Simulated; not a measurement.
Below is a relaxed structure of ScAl2. The cell was found from a structure generator's guess, not taken from experiment.

These are results of DFT PBE, scalar-relativistic, plane waves, PAW, not measurements. Cutoff 420 eV, Γ-centred mesh, Gaussian smearing, no spin polarisation.

```
Sc Al
1.0
     3.05943    0.00000    0.00000
    -1.52971    2.64954    0.00000
     0.00000    0.00000    7.13328
Sc Al
1 2
Direct
  0.00000 0.00000 0.00000
  0.33333 0.66667 0.65699
  0.66667 0.33333 0.34301
```

Energies over the elements count from the elements' standard structures at the same level, with no fitted energy shifts.

Question: Find its symmetry and describe it.

Answer: P-3m1 (No. 164), with Sc and Al ordered on fcc sites. Conventional cell: a = 3.059 Å, c = 7.133 Å. Sc is surrounded by 6 Al at 3.02 Å and 6 Sc at 3.06 Å; around Al lie 3 Al at 2.85 Å, 3 Sc at 3.02 Å and 6 Al at 3.06 Å.

Question: What is its formation energy per atom?

Answer: −0.07 eV/atom. It lies below the elements, which doesn't yet make it stable against other compounds or structures.

Question: Is it a metal?

Answer: Yes, bands cross the Fermi level on the 18×18×8 mesh.

Question: From what recipe could a structure generator have reached it?

Answer: One such recipe: ordered superstructure of fcc (P-3m1, No. 164). Other recipes can lead to the same cell.

The last run used an 18×18×8 mesh (in the run's order of axes) for its 3-atom cell and Gaussian smearing of 0.10 eV. A later test with randomly moved atoms led to a structure 108 meV/atom lower, so this end is a saddle point or a shallow minimum.

Wall-clock times with 3 atoms in the input, where recorded: PBE single point (2 runs), 1.2 to 7.2 s each; PBE cell relaxation (2 runs), 25 to 56 s each. They ran on one thread of Arm Neoverse V1. Launch command: `dft run input.yaml --threads 1 --pin off --max-ram 2048MiB --backend cpu --events-out ev --progress --plain --runs-dir out`. Each time covers all that its run computed. The hosts were shared, and the program was a development build.
